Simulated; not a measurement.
Which starts lead to the lowest MnAs cell?

Method: DFT PBE, scalar-relativistic, plane waves, PAW. Each cell gets a short relaxation within its symmetry: 420 eV, a coarse mesh through Γ, smearing of 0.2 eV, at most 16 steps to 0.08 eV/Å and 0.8 GPa. Magnetic atoms start with parallel moments. Energies are free energies per atom, good to about 0.1 eV/atom between metallic cells, end volumes are rough, and groups of ends are read at 0.1 Å.

The candidates are structure types from databases with the species swapped and random cells on Wyckoff sites, with guessed sizes.

| # | made from | sites | V start (Å³/atom) |
| --- | --- | --- | --- |
| 1 | random sites (P6/mmm) | Mn 1a; As 1b | 22.2 |
| 2 | random sites (Pmmm) | Mn 1g; As 1e | 19.9 |
| 3 | CuS cell (F-43m) | Mn 4d; As 4a | 17.4 |
| 4 | random sites (Immm) | Mn 2c; As 2a | 20.7 |
| 5 | random sites (P3m1) | Mn 1b; As 1c | 18.1 |
| 6 | ZrHg cell (P4/mmm) | Mn 1d; As 1a | 17.3 |
| 7 | random sites (Cmmm) | Mn 4j; As 2c, 2b | 18.7 |
| 8 | random sites (P4mm) | Mn 1a; As 1a | 21.9 |
| 9 | DyPd cell (Pm-3m) | Mn 1a; As 1b | 19.2 |
| 10 | random sites (C2/m) | Mn 2b; As 2c | 19.3 |
| 11 | random sites (C2/m) | Mn 2b; As 2d | 18.3 |
| 12 | CdTe cell (F-43m) | Mn 4a; As 4d | 20.7 |
| 13 | random sites (Imma) | Mn 4e; As 4e | 20.5 |
| 14 | SbAs cell (R3m) | Mn 3a; As 3a | 18.1 |
| 15 | InHg cell (R-3m) | Mn 3b; As 3a | 17.0 |
| 16 | random sites (Pmmm) | Mn 1d; As 1g | 19.8 |
| 17 | ZnTe cell (Fm-3m) | Mn 4a; As 4b | 20.9 |
| 18 | random sites (P6/mmm) | Mn 1b; As 1a | 17.8 |
| 19 | VSe cell (P6_3/mmc) | Mn 2a; As 2c | 14.9 |
| 20 | random sites (Fm-3m) | Mn 4b; As 4a | 22.3 |
| 21 | random sites (F-43m) | Mn 4a; As 4c | 22.5 |
| 22 | random sites (P-4m2) | Mn 2e; As 2g | 19.1 |
| 23 | random sites (I4/mmm) | Mn 2b; As 2a | 18.5 |
| 24 | random sites (R-3m) | Mn 3a; As 3b | 20.9 |
| 25 | PbS cell (Aem2) | Mn 4c; As 4c | 24.5 |
| 26 | random sites (R-3m) | Mn 6c; As 6c | 19.1 |
| 27 | random sites (Ama2) | Mn 4b; As 4b | 18.2 |
| 28 | HfTi cell (P-6m2) | Mn 1f; As 1c | 21.6 |
| 29 | CeAu cell (Cmcm) | Mn 4c; As 4c | 19.3 |
| 30 | random sites (P6/mmm) | Mn 2e; As 2d | 21.9 |
| 31 | RbAu cell (Pm-3m) | Mn 1b; As 1a | 20.2 |
| 32 | CoAs cell (Cmcm) | Mn 4a; As 4c | 14.9 |
| 33 | random sites (P4mm) | Mn 1b; As 1a | 19.5 |
| 34 | random sites (Cmmm) | Mn 2b; As 2c | 18.4 |
| 35 | random sites (I4/mmm) | Mn 2b, 2a; As 4e | 17.7 |

Question: What does the screen give?

Answer: The lowest end has space group P6_3/mmc (No. 194) and 16.0 Å³/atom; candidates 19 and 32 both fall into it. The lowest start before relaxing, candidate 19, is one of them.

| # | E start (eV/atom) | E end (eV/atom) | end group | V end (Å³/atom) | finished | same end as |
| --- | --- | --- | --- | --- | --- | --- |
| 32 | 0.04 | 0.00 | P6_3/mmc | 16.0 | yes | - |
| 19 | 0.03 | 0.00 | P6_3/mmc | 15.9 | yes | 32 |
| 25 | 0.77 | 0.13 | P4/nmm | 22.1 | yes | - |
| 14 | 0.34 | 0.14 | Fm-3m | 17.2 | yes | - |
| 15 | 0.37 | 0.14 | Fm-3m | 17.2 | yes | 14 |
| 4 | 0.34 | 0.14 | Fm-3m | 17.2 | yes | 14 |
| 17 | 0.29 | 0.15 | Fm-3m | 17.2 | yes | 14 |
| 24 | 0.48 | 0.15 | Fm-3m | 17.1 | yes | 14 |
| 20 | 0.39 | 0.15 | Fm-3m | 17.3 | yes | 14 |
| 23 | 0.22 | 0.15 | Fm-3m | 17.3 | yes | 14 |
| 28 | 0.83 | 0.16 | P-6m2 | 14.7 | yes | - |
| 29 | 0.50 | 0.19 | Cmcm | 14.8 | yes | - |
| 27 | 1.09 | 0.20 | Cmcm | 16.9 | stopped early | - |
| 5 | 1.02 | 0.21 | P-6m2 | 17.7 | yes | - |
| 10 | 0.72 | 0.31 | Cmmm | 15.7 | yes | - |
| 11 | 0.73 | 0.31 | Cmmm | 15.6 | yes | 10 |
| 31 | 0.56 | 0.32 | Pm-3m | 15.1 | yes | - |
| 9 | 0.49 | 0.32 | Pm-3m | 15.0 | yes | 31 |
| 33 | 0.48 | 0.33 | P4/mmm | 15.7 | yes | - |
| 6 | 0.44 | 0.33 | P4/mmm | 15.2 | yes | 33 |
| 12 | 0.44 | 0.41 | F-43m | 22.5 | yes | - |
| 21 | 0.41 | 0.41 | F-43m | 22.5 | yes | 12 |
| 3 | 0.66 | 0.41 | F-43m | 22.2 | yes | 12 |
| 13 | 2.71 | 0.45 | Imma | 15.2 | stopped early | - |
| 16 | 0.94 | 0.49 | Pmmm | 17.9 | stopped early | - |
| 26 | 0.81 | 0.62 | Fd-3m | 14.3 | yes | - |
| 22 | 1.96 | 0.73 | P-4m2 | 17.7 | stopped early | - |
| 8 | 1.35 | 0.74 | P4/mmm | 18.0 | yes | - |
| 34 | 0.85 | 0.74 | Cmmm | 18.3 | yes | 8 |
| 35 | 5.80 | 0.74 | P4/mmm | 18.1 | yes | 8 |
| 18 | 0.78 | 0.75 | P6/mmm | 17.4 | yes | - |
| 2 | 1.53 | 0.76 | P4/mmm | 18.5 | yes | 8 |
| 1 | 2.80 | 0.80 | P6/mmm | 17.2 | yes | - |
| 7 | 2.31 | 0.98 | P6/mmm | 21.7 | yes | - |
| 30 | 1.94 | 0.99 | P6/mmm | 21.6 | yes | - |

Energies count from the lowest end; groups are read at 0.1 Å. Cells stopped early, at the step cap or the time limit, are upper bounds. Ends are matched loosely, so a merged end can be a slightly distorted copy, and ends listed apart can be strained forms of one structure.

No dispersion correction is applied, so the spacing and binding between layers, chains or molecules are poorly described (P4/nmm), and this can change margins and order among such cells. Other magnetic orders may lie lower. The runs shown took about 21 CPU minutes on AMD EPYC 9R45 96-Core Processor (Zen 5), a shared host. Some types were kept out of the candidates beforehand, so the set may lack a known form.
